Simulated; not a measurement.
input.yaml

```yaml
crystal:
  lattice:
    - [4.8530811805, 0.0, 0.0]
    - [-2.4265405902, 4.2028915889, 0.0]
    - [0.0, 0.0, 15.8370989578]
  atoms:
    - { symbol: K, position: [0.0, 0.0, 0.0] }
    - { symbol: K, position: [0.0, 0.0, 0.5] }
    - { symbol: K, position: [0.3333333333, 0.6666666667, 0.25] }
    - { symbol: K, position: [0.6666666667, 0.3333333333, 0.75] }
hamiltonian:
  xc: rpbe
  pseudopotentials:
    kind: paw
    paw:
      K: "pseudopotentials/K.paw"
basis:
  ecutwfc: 420
  fft_grid_basis: typed
kpoints:
  mp_grid: { grid: [10, 10, 3], shift: [0, 0, 0] }
magnetization:
  spin_polarized: false
scf:
  occupations: { method: fermi_dirac, width: 0.1 }
```

and its output:

```
Engine: dft, aarch64-unknown-linux-gnu
Pseudopotentials: kind: paw
Pseudopotential: K, paw, valence charge 9, recommended cutoff 420 eV (normal) 
Functional definition: RPBE
  parameter kappa = 0.804
  parameter beta = 0.06672455060314922
  exchange = rpbe_x(kappa = kappa, mu = beta*pi^2/3)
  correlation = pbe_c(beta = beta)
Crystal: 4 atoms, lattice volume = 323.029 Å³
Basis set: ecut = 420 eV, 6323 PW (Γ)
Bands: 22, of which v1, the nominal top of the filled ones, is band 18 counted from 1 (17 counted from 0)
Symmetry: 24 space group operations
Space group: P63/mmc (ITA 194), of the structure as read, at distance tolerance 6.9e-5 Å
k-points: 28 of 300
Non-local potential: K, projectors of the file, l = 0: 3, l = 1: 2, l = 2: 2
PAW form: soft (Blöchl's): semilocal exchange-correlation on the pseudo side does not see the compensation charge
PAW frozen core: K, regenerated for the run's functional, and the local potential with it (the file was generated under x = pbe(κ = 0.804, μ = 0.2195149727645171), c = pbe(β = 0.06672455060314922))
PAW one-centre angular grid: K, 110 points (default); XC on 64 Gauss nodes
Initial density: superposition of atomic densities (neutral atoms: chi_scale 0, normalization atom), corrected by the library's trained network
Initial wavefunctions: pseudopotential atomic-orbital guess
Functional: x = rpbe, c = pbe(β = 0.06672455060314922)
SCF iter   1: F=—  HF=-6168.394311 eV  |F-HF|=—  |Δ(HF+E_count)|=         —  Δρ=1.48e-3  dr2=3.36e-3  ethr=1.77e-3  ⟨swp⟩=6.6  Hψ=3143  notcnv=0
SCF iter   2: F=—  HF=-6168.395778 eV  |F-HF|=—  |Δ(HF+E_count)|=   1.47e-3  Δρ=8.26e-4  dr2=1.22e-3  ethr=9.32e-6  ⟨swp⟩=2.0  Hψ=973  notcnv=0
SCF iter   3: F=—  HF=-6168.396800 eV  |F-HF|=—  |Δ(HF+E_count)|=   1.02e-3  Δρ=9.48e-5  dr2=5.79e-5  ethr=3.39e-6  ⟨swp⟩=2.9  Hψ=1219  notcnv=0
SCF iter   4: F=—  HF=-6168.396840 eV  |F-HF|=—  |Δ(HF+E_count)|=   3.98e-5  Δρ=3.33e-5  dr2=1.18e-5  ethr=1.61e-7  ⟨swp⟩=1.9  Hψ=687  notcnv=0
SCF iter   5: F=—  HF=-6168.396844 eV  |F-HF|=—  |Δ(HF+E_count)|=   3.27e-6  Δρ=1.53e-5  dr2=1.40e-6  ethr=3.27e-8  ⟨swp⟩=1.9  Hψ=691  notcnv=0
SCF iter   6: F=—  HF=-6168.396844 eV  |F-HF|=—  |Δ(HF+E_count)|=   3.34e-7  Δρ=4.42e-6  dr2=1.64e-7  ethr=3.88e-9  ⟨swp⟩=1.8  Hψ=683  notcnv=0
SCF iter   7: F=-6168.396844 eV  HF=-6168.396844 eV  |F-HF|=5.77e-10  |Δ(HF+E_count)|=   8.16e-8  Δρ=1.22e-6  dr2=1.90e-8  ethr=2.78e-10  ⟨swp⟩=2.0  Hψ=1237  notcnv=0
SCF 1 converged in 7 iterations: F = -6168.396844 eV  dr2 = 1.90e-8
SCF converged after 7 iterations
Free energy (F): -6168.396844 eV
Harris-Foulkes:  -6168.396844 eV  (|F-HF|=5.77e-10)
Internal energy: -6168.291250 eV  (E = F + TS)
E sigma→0 (E₀):  -6168.344047 eV
Entropy (-TS):   -0.105594 eV (-26.399 meV/atom)
Fermi energy:    1.511884 eV
--- Per-component energies (eV) ---
  E_band       = -584.130593
  E_kinetic    = 1009.054520
  E_local      = -3099.364457  (includes V_loc(G=0)·N_el)
  E_nonlocal   = 48.002887
  E_hartree    = 1112.218970
  E_xc         = -538.036296
  E_vxc        = -653.271564  (∫ρ·V_xc dr)
  E_paw        = -3141.240708  (= ΣΔE_a)
  E_vpaw       = -112.989671  (= ΣTr[D̂ρ^β])
  E_aug_tail   = -0.000014  (compensation charges beyond the density's cutoff)
  E_ewald      = -1558.728931
  E_core_change = -0.197221  (= ΣΔE_core)
  E_smearing   = -0.105594  (= −TS)
  E_closure    = 0.000000  (closes the sum)
  Σ components = -6168.396844   (vs F -6168.396844, Δ=0.00e0)
```

Timing: the run behind this (4 atoms in its input) needed 3.4 s of wall time on 2 threads of Arm Neoverse V1. The host was shared, and the program was a development build.
